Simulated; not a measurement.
Computed with an electronic-structure code, DFT PBE, scalar-relativistic, plane waves, PAW. All cells share a 420 eV cutoff and Γ-centred k meshes spaced about 0.3 Å⁻¹ or finer (0.25 for metals, 2π included). No spin polarisation.

Temperature and zero-point effects are left out.

Compare these two cells of Si3Cl2, each relaxed at this level.

A.

```xyz
10
Lattice="8.2447 0.0000 0.0000 0.0000 3.7397 0.0000 -3.6989 0.0000 9.3627" Properties=species:S:1:pos:R:3 pbc="T T T"
Si    4.5854    2.8048    7.3416
Si   -0.0395    0.9349    2.0211
Si   -0.8180    2.8048    3.5079
Si    5.3639    0.9349    5.8548
Si    5.1885    2.8048    4.3210
Si   -0.6427    0.9349    5.0417
Cl    3.5409    2.8048    3.0636
Cl    1.0050    0.9349    6.2991
Cl   -2.0993    2.8048    8.7885
Cl    6.6451    0.9349    0.5742
```

B.

```xyz
10
Lattice="4.6089 -8.2440 0.0000 4.6089 8.2440 0.0000 0.0000 0.0000 5.6499" Properties=species:S:1:pos:R:3 pbc="T T T"
Si    3.0477    0.8052    4.8484
Si    6.1701   -0.8052    2.0234
Si    6.1701    0.8052    3.6265
Si    3.0477   -0.8052    0.8015
Si    5.1647    0.0000    0.0000
Si    4.0531    0.0000    2.8250
Cl    2.0686    2.6318    4.6544
Cl    7.1493   -2.6318    1.8294
Cl    7.1493    2.6318    3.8205
Cl    2.0686   -2.6318    0.9955
```

**Question.** Which would you expect to be lower, and how large is the difference?

**Answer.** A is lower, by 63 meV/atom. A has space group P2_1/m (No. 11), 28.9 Å³/atom and no gap on its mesh; B has space group C222_1 (No. 20), 42.9 Å³/atom and a gap of 1.40 eV. Counting Cl atoms around Si (those within 1.25 times the shortest such distance or 1.15 times the sum of covalent radii; a plus sign parts nearer from farther groups; the shortest distance is added where it is long for a bond; a slash parts the counts of unlike sites), A has Si 1/5+1 from 3.6 Å and B has Si 1/2+2 from 3.8 Å. A and B both hold Si–Si chains. In A, Si on its first site is surrounded by 1 Cl at 2.13 Å and 2 Si at 2.51 Å; Si on its second site is surrounded by 5 Si at 2.38–2.51 Å; around Cl on its first site lies 1 Si at 2.07 Å; 2 more sites not described. In B, Si on a site of symmetry 1 is surrounded by 1 Cl at 2.08 Å and 3 Si at 2.27–2.40 Å; Si on a site of symmetry 2 has 4 Si at 2.40 Å; Cl has 1 Si at 2.08 Å. Both come from trial cells of a structure search, whose lowest cell (P-42_1m, 19.7 Å³/atom) lies 31 meV/atom below the lower of the two.

No dispersion correction is applied, so the spacing and binding between layers, chains or molecules are poorly described (P2_1/m, C222_1), and this can change margins and order among such cells. Kohn–Sham gaps at this level usually fall short of measured ones. The zero gap of P2_1/m may come from the functional, which often closes small gaps, or the cell may be a true semimetal. With atoms moved at random, A and B came back. Some structure types and database cells were kept out of the candidates from the start, so a known form may be missing.

The cell with the more conventional bonding is the higher one. In B every silicon forms four two-electron bonds, to silicon or chlorine, which accounts for the 1.40 eV gap. The coordinates show, however, that its chains are built from three-membered silicon rings, fused through further small rings. Angles near those of a triangle force bent, poorly overlapping σ bonds, and this strain probably costs B much of what its closed valences gain.

A avoids these triangles but departs from simple valence rules: one silicon has five silicon neighbours, while another has only one chlorine and two silicons, the latter at a stretched 2.51 Å. This suggests multicentre bonding and partly non-bonding silicon states, consistent with the missing gap. The 63 meV/atom therefore ranks one compromised chain against another, and doesn't show that hypervalent silicon is preferred to tetrahedral silicon in general. Neither cell is the ground state at this composition, and the comparison leaves open whether either would resist disproportionation into elemental silicon and silicon tetrachloride, a familiar route for silicon subchlorides.

Time and hardware: 3 of the runs behind this (PBE cell relaxation; inputs of 10 atoms) took 37 s to 2 min of wall time each, on one thread of AMD EPYC 9R45 (Zen 5). Launch command: `dft run input.yaml --threads 1 --pin off --max-ram 2560MiB --backend cpu --events-out ev --progress --plain --runs-dir out`. The hosts were shared, and the program was a development build.
